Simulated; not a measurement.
# Structure relaxation of In3W

Method: DFT r2SCAN, scalar-relativistic, plane waves, PAW. Cutoff 500 eV, Γ-centred k mesh, Gaussian smearing, no spin polarisation in the final step.

In3W was placed on the A15 structure type (Pm-3n, No. 223), with W in place of Si, In in place of Cr, at a guessed volume.

```yaml
crystal:
  lattice:
    - [5.68565, 0.00000, 0.00000]
    - [0.00000, 5.68565, 0.00000]
    - [0.00000, 0.00000, 5.68565]
  atoms:
    - { symbol: In, position: [0.00000, 0.50000, 0.25000] }
    - { symbol: In, position: [0.00000, 0.50000, 0.75000] }
    - { symbol: In, position: [0.25000, 0.00000, 0.50000] }
    - { symbol: In, position: [0.75000, 0.00000, 0.50000] }
    - { symbol: In, position: [0.50000, 0.75000, 0.00000] }
    - { symbol: In, position: [0.50000, 0.25000, 0.00000] }
    - { symbol: W, position: [0.00000, 0.00000, 0.00000] }
    - { symbol: W, position: [0.50000, 0.50000, 0.50000] }
```

Steps on the 4×4×4 mesh (8 atoms). 5 of 5 steps are shown, and the free energy counts from the last. Trial steps that were taken back and renewals of the plane-wave basis can be among the rows.

```
step  ΔF (meV/atom) V (Å³/atom) P (GPa)
   1           62.7        22.97    -8.32
   2           17.1        19.78     5.88
   3            0.3        20.99    -0.99
   4           -0.4        20.80    -0.09
   5            0.0        20.80    -0.10
```

A final relaxation ran on a 8×8×8 mesh. The relaxed crystal, Pm-3n (No. 223):

```
In W
1.0
     5.49402    0.00000    0.00000
     0.00000    5.49402    0.00000
     0.00000    0.00000    5.49402
In W
6 2
Direct
  0.00000 0.50000 0.25000
  0.00000 0.50000 0.75000
  0.25000 0.00000 0.50000
  0.75000 0.00000 0.50000
  0.50000 0.75000 0.00000
  0.50000 0.25000 0.00000
  0.00000 0.00000 0.00000
  0.50000 0.50000 0.50000
```

* Volume per atom: 20.73 Å³
* Density: 10.58 g/cm³
* Energy over the elements: 0.69 eV/atom
* Gap on the 8×8×8 mesh: 0 eV (a metal)

Energies over the elements count from the elements' standard structures at the same level, with no empirical corrections.

The final run used a 8×8×8 mesh on its 8-atom cell and 0.10 eV smearing. For metals, differences of a few meV/atom aren't resolved. Spin–orbit coupling is left out.

A structure relaxed within its symmetry needn't be a true minimum.

Cost: 3 runs of about 8.3 core-minutes in all, on Intel Xeon Platinum 8259CL (Skylake/Cascade Lake) (shared hosts).